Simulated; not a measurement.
This guess for CrCl4 is about to be relaxed.

```cif
data_structure
_symmetry_space_group_name_H-M 'P 1'
_symmetry_Int_Tables_number 1
_cell_length_a 5.9590
_cell_length_b 5.9590
_cell_length_c 5.9590
_cell_angle_alpha 109.471
_cell_angle_beta 109.471
_cell_angle_gamma 109.471
_cell_volume 162.89
loop_
_atom_site_label
_atom_site_type_symbol
_atom_site_fract_x
_atom_site_fract_y
_atom_site_fract_z
_atom_site_occupancy
Cr1 Cr 0.00000 0.00000 0.00000 1
Cl1 Cl 0.34400 0.34400 0.34400 1
Cl2 Cl 0.65600 0.00000 0.00000 1
Cl3 Cl 0.00000 0.00000 0.65600 1
Cl4 Cl 0.00000 0.65600 0.00000 1
```

Level of theory: DFT PBE, scalar-relativistic, plane waves, PAW. Cutoff 420 eV, Gaussian smearing, Γ-centred meshes. Cell and atoms relax first on a coarse mesh, the cell is then made exact in the group found at 0.06 to 0.08 Å, and last on a converged mesh; the steps can't lower the symmetry of their start. Collinear spin, starting moments Cr 3.0 μB.

A guess keeps its type if space group and coordination stay and the shape of the cell changes little (axis ratios within about 15 %, angles within 6°); the volume may change.

**Question.** Does this structure survive the relaxation?

**Answer.** It keeps its type. The symmetry stays I-43m (No. 217). The volume per atom grows by 40.8 %, from 32.6 to 45.9 Å³. The shortest distance goes from 2.05 Å (Cr–Cl) to 2.11 Å (Cr–Cl). Counting neighbours within 15 % of an atom's shortest distance, the start has Cl 1, Cr 4 and the end Cl 1, Cr 4.

The last run used collinear spin, a 6×6×6 mesh for its 5-atom cell and Gaussian smearing of 0.02 eV. Weakly bound directions are ill-defined at this level, which has no dispersion term. No Hubbard U is applied to the 3d shell of Cr. Another magnetic order may lie lower. A later test with randomly moved atoms came back to the same energy, though modes that don't fit the test's cell weren't probed.

Time and hardware: 3 of the runs behind this (PBE cell relaxation; inputs of 5 atoms) needed 14 s to 2.9 min of wall time each, on one thread of Arm Neoverse V2. Launch command: `dft run input.yaml --threads 1 --pin off --max-ram 2560MiB --backend cpu --events-out ev --progress --plain --runs-dir out`. The hosts were shared, so the times are rough. The program was a development build.
